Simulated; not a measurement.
An ordered 6-atom cell of SnC5 on the diamond lattice (P3m1) (it has left that coordination), relaxed with r2SCAN. It is trigonal, P3m1 (No. 156); a = 2.669 Å, c = 8.395 Å in the conventional setting, 8.63 Å³ an atom. Around C lie 3 C at 1.61 Å and 1 Sn at 2.35 Å; around C lie 4 C at 1.56–1.63 Å; around C lie 1 C at 1.46 Å and 3 Sn at 2.55 Å; around C lie 4 C at 1.56–1.61 Å; around C lie 4 C at 1.46–1.63 Å; around Sn lie 4 C at 2.35–2.55 Å and 6 Sn at 2.67 Å.

```cif
data_structure
_symmetry_space_group_name_H-M 'P 1'
_symmetry_Int_Tables_number 1
_cell_length_a 2.6695
_cell_length_b 2.6695
_cell_length_c 8.3951
_cell_angle_alpha 90.000
_cell_angle_beta 90.000
_cell_angle_gamma 120.000
_cell_volume 51.81
loop_
_atom_site_label
_atom_site_type_symbol
_atom_site_fract_x
_atom_site_fract_y
_atom_site_fract_z
_atom_site_occupancy
C1 C 0.00000 0.00000 0.92460 1
C2 C 0.66667 0.33333 0.68413 1
C3 C 0.33333 0.66667 0.44638 1
C4 C 0.66667 0.33333 0.86955 1
C5 C 0.33333 0.66667 0.62074 1
Sn1 Sn 0.00000 0.00000 0.20460 1
```

The questions ask for values computed with an electronic-structure code on this geometry. The cell comes from a prototype generator: it can be a known phase or a hypothetical one. No magnetic order is allowed.

Given (12×12×4 mesh): PBE gives no gap: the lowest nominally empty band dips 3.94 eV below the top of the last filled one (its bottom at H–A (0.20 of the way from H), the top at Γ), so the cell is a metal or semimetal at this level.

**Question.** Estimate the gap with PBE+SOC on 12×12×4.

**Answer.** PBE+SOC gives no gap: the lowest nominally empty band dips 3.97 eV below the top of the last filled one (its bottom at H–A (0.20 of the way from H), the top at Γ), so the cell is a metal or semimetal at this level.

**Question.** Estimate the gap with r2SCAN on 12×12×4.

**Answer.** r2SCAN gives no gap: the lowest nominally empty band dips 4.24 eV below the top of the last filled one (its bottom at H–A (0.20 of the way from H), the top at Γ), so the cell is a metal or semimetal at this level.

**Question.** What do these levels agree on?

**Answer.** No level opens a gap, but no hybrid is among them, and semilocal functionals can close a real gap.

Only the levels marked +SOC include spin-orbit coupling.

Where an edge lies off the special points, it is a point of the mesh or the k point where a search put PBE's edge or least direct gap, reused for the other functionals, whose own edges may lie a little apart.

Cost: 5 timed runs behind this (inputs of 6 atoms) took 4.2 to 47 s of wall time each (median 20 s), on 4 threads of Arm Neoverse V2. Of these: PBE band structure, 4.2 s; r2SCAN single point, 7.4 s; r2SCAN relaxation, 32 s; PBE relaxation, 47 s. Launch command: `dft run input.yaml --threads 4 --pin off --max-ram 6451MiB --backend cpu --events-out ev --progress --plain --runs-dir out`. Each time covers all that its run computed. The hosts were shared, so the times are rough. The program was a development build.
